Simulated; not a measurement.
# ZnIn2Te4: input and output

Input file of the program:

```yaml
crystal:
  lattice:
    - [0.0, 6.106922, 0.0]
    - [6.106922, 0.0, 0.0]
    - [3.053461, 3.053461, -6.21944]
  atoms:
    - { symbol: In, position: [0.5, 0.5, 0.0] }
    - { symbol: Zn, position: [0.0, 0.0, 0.0] }
    - { symbol: In, position: [0.75, 0.25, 0.5] }
    - { symbol: Te, position: [0.375, 0.375, 0.75] }
    - { symbol: Te, position: [0.625, 0.125, 0.25] }
    - { symbol: Te, position: [0.875, 0.875, 0.75] }
    - { symbol: Te, position: [0.125, 0.625, 0.25] }
  symmetry: { tolerance: 0.0003 }
kpoints:
  mp_grid: { grid: [5, 5, 5], shift: [0, 0, 0] }
  band_path:
    path:
      - [0.0, 0.0, 0.0]
      - [0.5, -0.5, 0.0]
      - [0.5, -0.5, 0.25]
      - [0.0, -0.5, 0.0]
      - [0.0, 0.0, 0.0]
      - [0.0, 0.0, 0.5]
      - [0.0, -0.37948192, 0.31025904]
      - [0.0, -0.62051808, -0.31025904]
      - [0.0, 0.0, 0.0]
      - [0.5, -0.5, 0.0]
      - [0.37948192, -0.62051808, -0.12051808]
    npoints: 6
magnetization:
  spin_polarized: false
scf:
  occupations: { method: gaussian, width: 0.153 }
  lower_state_search: "off"
  max_iter: 200
hamiltonian:
  pseudopotentials: { kind: paw }
  xc: pbe
basis:
  ecutwfc: 420
  fft_grid_basis: typed
output:
  forces: true
  stress: true
  eigenvalues: true
  bader: true
  populations: true
  elf: true
  write_potential: true
  volumetric_format: npy
  dos:
    e_range: [-12, 8]
    de: 0.05
    projected: { site_lists: { In: [In], Te: [Te], Zn: [Zn] } }
checkpoint:
  read: saved_state
```

The saved state is an earlier solution for the same cell, perhaps on another mesh. 

Output (shortened):

```
Pseudopotentials: kind: paw
Pseudopotential: In, paw, valence charge 13, recommended cutoff 420 eV (normal), In.paw
Pseudopotential: Zn, paw, valence charge 12, recommended cutoff 420 eV (normal), Zn.paw
Pseudopotential: Te, paw, valence charge 16, recommended cutoff 420 eV (normal), Te.paw
Functional definition: PBE
  exchange = pbe_x(kappa = kappa, mu = beta*pi^2/3)
  correlation = pbe_c(beta = beta)
Crystal: 7 atoms, lattice volume = 231.951 Å³
Basis set: ecut = 420 eV, 4549 PW (Γ), exchange–correlation on 90×90×108 points (8 copies of the dense FFT grid, shifted against one another)
Bands: 62, of which v1, the nominal top of the filled ones, is band 51 counted from 1 (50 counted from 0)
Symmetry: 4 space group operations
Space group: I-4 (ITA 82), of the structure as read, at distance tolerance 1.8e-3 Å
k-points: 21 of 125 (time reversal used)
Initial density: read from a saved state, or passed on in memory by an earlier SCF of this step, an earlier step, the calling program or the single point that the run made first
Functional: x = pbe(κ = 0.804, μ = 0.2195), c = pbe(β = 0.0667)
Free energy (F): -42436.1498 eV
Harris-Foulkes:  -42436.1498 eV  (|F-HF|=1.38e-7)
Internal energy: -42436.1498 eV  (E = F + TS)
E sigma→0 (E₀):  -42436.1498 eV
Fermi energy:    7.5289 eV
--- Per-component energies (eV) ---
  E_band       = -1246.3175
  E_kinetic    = 1347.2447
  E_local      = -10747.8699  (includes V_loc(G=0)·N_el)
  E_nonlocal   = 109.5749
  E_hartree    = 5621.5135
  E_xc         = -1067.2305
  E_vxc        = -670.2146  (∫ρ·V_xc dr)
  E_paw        = -28790.0371  (= ΣΔE_a)
  E_vpaw       = -2528.0658  (= ΣTr[D̂ρ^β])
  E_aug_tail   = -0.0010  (compensation charges beyond the density's cutoff)
  E_ewald      = -8909.3442
  E_smearing   =  0.0000  (= −TS)
--- Forces (eV/Å), atoms counted from 1 ---
  atom   1  In     0.0000     0.0000     0.0000
  atom   2  Zn     0.0000     0.0000     0.0000
  atom   3  In     0.0000     0.0000     0.0000
  atom   4  Te     0.2551    -1.7012     0.2810
  atom   5  Te    -1.7012    -0.2551    -0.2810
  atom   6  Te    -0.2551     1.7012     0.2810
  atom   7  Te     1.7012     0.2551    -0.2810
--- Stress (GPa, compression-positive) ---
        7.1626       0.0000       0.0000
        0.0000       7.1626       0.0000
        0.0000       0.0000       6.7443
  P = ⅓ Tr σ = 7.0232 GPa (70.232 kbar)
--- Bader charges: 7 sites ---
  site symbol  charge [e]  shift [e]
     0     In      0.7399     0.0031
     1     Zn      0.5203     0.0028
     2     In      0.7304     0.0031
     3     Te     -0.4977     0.0023
     4     Te     -0.4976     0.0023
     5     Te     -0.4977     0.0023
     6     Te     -0.4976     0.0023
```

Total energies depend on the potentials used, so only differences within one code and one set of settings carry meaning.

Origin: a known structure type with other elements, at an estimated volume, so it need not be a known compound. Caveats: atoms or cell far from equilibrium; wide smearing.

Cost: the run behind this (7 atoms in its input) needed 4.2 min (wall time) on one thread (processor not recorded). The program was a development build.
